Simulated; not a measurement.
Computed with an electronic-structure code, DFT PBE, scalar-relativistic, plane waves, PAW. Cutoff 420 eV, Γ-centred meshes of about 0.25 Å⁻¹ or finer for metals and 0.3 Å⁻¹ for insulators (2π included), Gaussian smearing. No spin polarisation.

All energies are static (0 K, no zero-point motion).

Two forms of KNaHCl were relaxed alike.

1.

```
K Na H Cl
1.0
     4.26633    0.00000    0.00000
    -2.13316    3.69475    0.00000
     0.00000    0.00000    6.74980
K Na H Cl
1 1 1 1
Direct
  0.33333 0.66667 0.05218
  0.00000 0.00000 0.56692
  0.00000 0.00000 0.88119
  0.66667 0.33333 0.37960
```

2.

```
K Na H Cl
1.0
     4.47872    0.00000    0.00000
     0.00000    4.47872    0.00000
     0.00000    0.00000    9.78207
K Na H Cl
2 2 2 2
Direct
  0.00000 0.50000 0.32913
  0.50000 0.00000 0.67087
  0.00000 0.50000 0.93990
  0.50000 0.00000 0.06010
  0.00000 0.00000 0.00000
  0.50000 0.50000 0.00000
  0.00000 0.50000 0.65394
  0.50000 0.00000 0.34606
```

**Question.** Which form is favoured at zero pressure, and by what margin per atom?

**Answer.** Cell 2 is lower, by 21 meV/atom. Cell 1 has space group P3m1 (No. 156), 26.6 Å³/atom and a gap of 3.27 eV on its mesh; cell 2 has space group P4/nmm (No. 129), 24.5 Å³/atom and a gap of 2.04 eV. Counting Cl or H atoms around K and Na (for each partner element, those within 1.25 times its shortest distance or 1.15 times the sum of covalent radii, where it is the nearest in units of that sum or under 1.3), cell 1 has K 6, Na 4 and cell 2 has K 5, Na 5. The denser one is the lower, and pressure would at first widen the difference. Both come from trial cells of a structure search.

Kohn–Sham gaps at this level usually fall short of measured ones. With hydrogen, zero-point motion can shift such differences by 10 meV/atom or more. With atoms moved at random, cell 2 (by 7 meV/atom) fell into a lower structure and cell 1 came back.

Wall-clock times, where recorded: PBE cell relaxation (2 runs, 4 to 8 atoms), 32 to 52 s each on one thread; PBE phonon run, 5.9 min on 3 threads. They ran on Arm Neoverse V1. Launch command of the longest: `dft run input.yaml --threads 3 --pin off --max-ram 7680MiB --backend cpu --events-out ev --progress --plain --runs-dir out`. Each time covers all that its run computed. The hosts were shared with other jobs. The program was a development build.
